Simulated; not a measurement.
SrH₂I₂O₇: ⁸⁷Sr NMR of the central transition

Cell: an entry of the Crystallography Open Database (COD) whose atoms were relaxed with PBE, the cell held.

```
Sr H I O
1.0
     6.55058   -3.87400    0.00000
     6.55058    3.87400    0.00000
    -6.02012    0.00000    6.55542
Sr H I O
2 4 4 14
Direct
  0.84686 0.15314 0.75000
  0.15314 0.84686 0.25000
  0.21419 0.72867 0.63633
  0.27133 0.78581 0.86367
  0.78581 0.27133 0.36367
  0.72867 0.21419 0.13633
  0.27925 0.34674 0.79943
  0.65326 0.72075 0.70057
  0.72075 0.65326 0.20057
  0.34674 0.27925 0.29943
  0.22756 0.40260 0.00208
  0.59740 0.77244 0.49792
  0.77244 0.59740 0.99792
  0.40260 0.22756 0.50208
  0.58601 0.25698 0.91226
  0.74302 0.41399 0.58774
  0.41399 0.74302 0.08774
  0.25698 0.58601 0.41226
  0.20955 0.07690 0.62218
  0.92310 0.79045 0.87782
  0.79045 0.92310 0.37782
  0.07690 0.20955 0.12218
  0.17029 0.82971 0.75000
  0.82971 0.17029 0.25000
```

Atoms are numbered from 1 in the order listed; like atoms form one site, named after its first atom.

Level of theory: DFT, r2SCAN, plane waves and PAW, scalar-relativistic, 500 eV cutoff, Γ-centred 4×4×4 k-points, Fermi–Dirac smearing 0.02 eV.

⁸⁷Sr has I = 9/2 and Q = 305.0 mb (Pyykkö 2018); at 18.8 T its Larmor frequency is ν₀ = 34.8 MHz. Only the quadrupole interaction is simulated: positions count from each site's isotropic chemical shift, and shift anisotropy, dipolar and J coupling are left out.

Simulated pattern of one Sr site (static powder, Gaussian broadening 40 kHz):

(offset (kHz), height): (-507.5, 2), (-472.4, 42), (-437.2, 100), (-402.1, 73), (-367.0, 53), (-331.8, 45), (-296.7, 40), (-261.5, 37), (-226.4, 35), (-191.2, 34), (-156.1, 33), (-121.0, 32), (-85.8, 32), (-50.7, 32), (-15.5, 30), (19.6, 26), (54.7, 26), (89.9, 28), (125.0, 31), (160.2, 36), (195.3, 46), (230.4, 71), (265.6, 44), (300.7, 2)

Question: Which |C_Q| and η does the pattern imply?

Answer: The pattern spans 727 kHz before broadening and its centre of gravity is at -136 kHz, which fixes P_Q; the places of the horns and steps fix η. That gives P_Q = 58.4 MHz, |C_Q| = 58.4 MHz and η = 0.03. The sign of C_Q can't be read from the pattern.

The largest force is 0.8 eV/Å, so the atoms aren't at the calculated equilibrium and relaxing them would move these values. Without spin–orbit coupling (the program notes it for Sr) the gradients can shift by some per cent, and by up to a factor of two, as the program warns.

The run took 3.8 min of wall time (3.8 min of CPU time) and 2.1 GiB at its peak, on 1 thread of Arm Neoverse V1 (aarch64; 8 cores open to the job, memory cap 3.0 GiB, no GPU), a shared host with a load of 0.6 a core.
